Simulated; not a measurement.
The computed numbers are results of r²SCAN, scalar-relativistic (no spin polarisation) in a plane-wave PAW code at 500 eV, 10×10×10 k-mesh, Gaussian smearing of 0.05 eV; PAW files: the program's generated set soft_2.

The calculation on LuX, where X is one element, gave:

```yaml
Space_group: P-6m2 (No. 187)
Conventional_cell: a = 4.270 Å, b = 4.270 Å, c = 3.908 Å, α = 90.00°, β = 90.00°, γ = 120.00°
Volume: 30.86 Å³/atom
Band_gap: zero (semimetal)
Density_of_states_at_the_Fermi_level: about 0.02 states/(eV·atom) (so small a value isn't resolved on this mesh)
Bader_charges: Lu 1.61; X -1.61 e
f_electrons_orthogonalised_atomic_orbitals: Lu 14.00
Formation_energy_from_the_elements_0_K_uncorrected: -0.67 eV/atom
Bulk_modulus_Birch–Murnaghan: 56 GPa
Pressure_derivative_B0′: 4.2
```

Sites: Lu on 1a, X on 1f.

Problem. Which element is X?
A. Tl
B. At
C. Bi
D. Pb

Solution. C. X is Bi, so the compound is LuBi.

This is a trial structure: such lanthanide and actinide compounds mostly take the rock-salt structure.

Spin–orbit coupling, which matters for such heavy elements, is left out.

Wall time of the runs with 2 atoms in the input, where recorded: r2SCAN fixed-volume relaxation (5 runs), 47 to 64 s each; r2SCAN single point, 91 s. They ran on 2 threads of Arm Neoverse V2. Each time covers all that its run computed. The hosts were shared, so the times are rough. The program was a development build.
